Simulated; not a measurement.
Theory: DFT PBE, scalar-relativistic, plane waves, PAW. All cells share a 420 eV cutoff and Γ-centred k meshes spaced at most about 0.3 Å⁻¹ (about 0.25 or finer for metals, 2π included). Spin is collinear in cells that carry moments; the others ran without spin or lost their moments.

These are static total energies at zero pressure.

Two relaxed structures of Ti₅WN₆:

A. (parallel moments up to 0.4 μB)

```
CELL_PARAMETERS angstrom
5.00175 0.00000 0.00000
-2.50087 4.33164 0.00000
0.00000 0.00000 5.47031
ATOMIC_POSITIONS crystal
Ti 0.66667 0.33333 0.50000
Ti 0.33333 0.66667 0.50000
Ti 0.66667 0.33333 0.00000
Ti 0.33333 0.66667 0.00000
Ti 0.00000 0.00000 0.00000
W 0.00000 0.00000 0.50000
N 0.67009 0.00000 0.74916
N 0.67009 0.00000 0.25084
N 0.32991 0.32991 0.74916
N 0.32991 0.32991 0.25084
N 0.00000 0.67009 0.74916
N 0.00000 0.67009 0.25084
```

B. (no moments)

```
CELL_PARAMETERS angstrom
2.99712 0.00000 0.00000
-1.49856 2.59558 0.00000
0.00000 0.00000 14.93178
ATOMIC_POSITIONS crystal
Ti 0.66667 0.33333 0.67302
Ti 0.33333 0.66667 0.32698
Ti 0.66667 0.33333 0.16458
Ti 0.00000 0.00000 0.00000
Ti 0.33333 0.66667 0.83542
W 0.00000 0.00000 0.50000
N 0.33333 0.66667 0.58852
N 0.66667 0.33333 0.41148
N 0.00000 0.00000 0.24754
N 0.33333 0.66667 0.08199
N 0.66667 0.33333 0.91801
N 0.00000 0.00000 0.75246
```

**Question.** Which would you expect to be lower, and how large is the difference?

**Answer.** B is lower, by 144 meV/atom. A has Ti and W ordered on tungsten carbide sites, space group P-62m (No. 189), 9.9 Å³/atom and no gap on its mesh; B has Ti and W ordered on rock salt sites, space group P-3m1 (No. 164), 9.7 Å³/atom and no gap. Their magnetic states differ too. In A, Ti on a site of symmetry -6 has 6 N at 2.16 Å, 5 Ti at 2.74–2.89 Å and 3 W at 2.89 Å; W is surrounded by 6 N at 2.14 Å and 8 Ti at 2.74–2.89 Å; N is surrounded by 1 W at 2.14 Å and 5 Ti at 2.15–2.17 Å; 2 more sites not described. In B, around Ti on a site of symmetry 3m lie 6 N at 2.10–2.14 Å, 9 Ti at 2.98–3.00 Å and 3 W at 3.11 Å; around W lie 6 N at 2.18 Å, 6 W at 3.00 Å and 6 Ti at 3.11 Å; N on its first site has 3 Ti at 2.14 Å and 3 W at 2.18 Å; 4 more sites not described. Both come from invented guesses. Shaken at random and relaxed again, B came back. Checks on B: no imaginary mode at Γ (other wave vectors untested).

These runs have no spin–orbit coupling, which can matter for W. Another magnetic order may lie lower. Cells without such a test can be saddle points.
